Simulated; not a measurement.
This run works on a generated trial structure, not on a known crystal.

Input and command of a plane-wave DFT calculation:

```yaml
crystal:
  lattice:
    - [4.02630665, 0.0, 0.0]
    - [0.0, 4.95311667, 0.0]
    - [0.0, 0.0, 5.97108862]
  atoms:
    - { symbol: Hf, position: [0.0, 0.0, 0.5] }
    - { symbol: Hf, position: [0.5, 0.0, 0.0] }
    - { symbol: Hf, position: [0.0, 0.0, 0.0] }
    - { symbol: Si, position: [0.5, 0.5, 0.5] }
    - { symbol: Si, position: [0.5, 0.0, 0.5] }
basis:
  ecutwfc: 420
kpoints:
  mp_grid: { grid: [4, 4, 4] }
hamiltonian:
  xc: pbe
scf:
  occupations: { method: gaussian, width: 0.1 }
  lower_state_search: "off"
output:
  forces: true
  stress: true
  eigenvalues: true
relax:
  adjacent_minimum: "off"
  f_tol: 0.04
  max_steps: 70
  cell: { stress_tol: 0.4 }
```

```bash
dft run input.yaml --threads 1 --pin off --max-ram 2560MiB --backend cpu --events-out ev --progress --plain --runs-dir out
```

Processor: Arm Neoverse V2, 1 thread, on a host shared with other jobs.

Q: Estimate time, memory and problem size.

A: About 2.1 min, peak memory 0.46 GiB. It solves 52 bands at 27 k points (after reduction by symmetry) with about 2551 plane waves (on the last cell), in 90 SCF iterations over 12 ionic steps.
